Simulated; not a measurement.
## Two states of GdCo2B2

```
CELL_PARAMETERS angstrom
-0.06317 3.65495 0.01972
3.67137 -0.06317 0.05236
1.73538 1.77001 -4.62066
ATOMIC_POSITIONS crystal
Gd 0.03047 0.97399 0.95676
Co 0.71909 0.21882 0.51451
Co 0.27446 0.75800 0.51132
B 0.37855 0.39632 0.20164
B 0.60638 0.59056 0.76229
```

Single point with PBE. Cutoff 420 eV, PAW datasets, 5×5×4 (shifted by 0, 0, 0.5 steps) k mesh, gaussian filling (width 0.0536 eV).

State A: Gd1 up (collinear spin). State B: no moments (no spin polarisation).

Which state is lower, and how do they differ?

State A is lower by 1490.4 meV an atom at zero smearing; in free energy at this smearing B lies +1488.2 meV an atom from A.

```csv
state,free energy (meV/atom),largest moment in a small sphere (μB),net moment (μB/cell),gap on mesh (eV),pressure (GPa),largest force (eV/Å)
A,0.0,6.87,7.14,metal,-10.4,2.63
B,1488.2,0.00,0.00,metal,-14.0,2.43
```

Origin: a strained cell with displaced atoms, so it need not be a known compound. Caveats: the k mesh is coarse if the cell is a metal; atoms or cell far from equilibrium; f shells without a U or exact exchange are poorly placed; open f shell without moments.

Of two timed runs behind this (inputs of 5 atoms), the shorter took 1.8 min of wall time and the longer 1.9 min, on one thread (processor not recorded). The program was a development build.
